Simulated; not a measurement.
## Stability checks on a candidate for HRh

The cell was found from a structure generator's guess, not taken from experiment.

Computed with DFT PBE, scalar-relativistic, plane waves, PAW. The final run on the 2-atom cell used 420 eV, a Γ-centred 22×22×22 mesh, 0.10 eV smearing and collinear spin.

```
H Rh
1.0
     0.00000    2.07549    2.07549
     2.07549    0.00000    2.07549
     2.07549    2.07549    0.00000
H Rh
1 1
Cartesian
  3.1132 3.1132 3.1132
  2.0755 2.0755 2.0755
```

Energies over the elements count from the elements' standard structures at the same level (H₂ as a molecule), with no fitted energy shifts.

**Question.** These tests were run: energy against the elements; phonons at Γ. What do they show?

**Answer.**

```json
{"test": "energy against the elements", "result": "+0.09 eV/atom"}
{"test": "phonons at Γ", "result": "lowest optical mode 1027 cm⁻¹"}
```

It fails one test: energy against the elements. It may still be a metastable minimum.

With hydrogen, zero-point motion can shift formation energies by some tens of meV/atom. The magnetic state reached may not be the lowest. The run for the phonons used a 22×22×22 k mesh and Gaussian smearing of 0.20 eV. The cell carries site moments Rh 0.4 μB.

Wall times, where recorded: PBE single point (2 runs, 2 atoms), 1.7 to 4.2 s each; PBE cell relaxation (2 runs, 2 atoms), 23 to 90 s each; PBE phonon run, 2.6 min. They ran on one thread of Intel Xeon at 2.7 GHz. The times give a sense of scale, and aren't a controlled comparison. The hosts were shared with other jobs. The program was a development build.
